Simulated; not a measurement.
The system is TiO.

```
Ti O
1.0
     3.00939    0.00000    0.00000
     0.00000    3.00939    0.00000
     0.00000    0.00000    3.68042
Ti O
1 1
Direct
  0.00000 0.00000 0.00000
  0.00000 0.00000 0.50000
```

The cell was built by a generator and needn't be a form met in nature.

Program: an electronic-structure code. Alike in all runs: task single point; level HSE06 form with a typed share of exact exchange; potentials or basis built-in PAW; no spin polarisation; cell as given; k mesh 5 × 5 × 4; cutoff (eV) 420; smearing fermi-dirac 0.05 eV; the mesh is coarse, so values aren't converged.

Order these runs on this cell by their band gap on the k mesh, lowest first.
A. share of exact exchange 0.5
B. share of exact exchange 0.2
C. share of exact exchange 0.3
D. share of exact exchange 0.4

B (metal), C (0.23 eV), D (0.70 eV), A (1.13 eV).

Caveats: all runs use coarse meshes; odd divisions of the mesh miss points on the zone boundary, where band edges often lie, so the gap on the mesh can be too wide (some runs).

A k mesh can miss the band edges.

Run times: 4 timed runs behind this (inputs of 2 atoms) needed 22 to 26 s of wall time each, on one thread of Intel Xeon at 2.3 GHz. Launch command: `dft run input.yaml --threads 1 --pin off --max-ram 3584MiB --backend cpu --events-out ev --progress --plain --runs-dir out`. The hosts were shared, and the program was a development build.
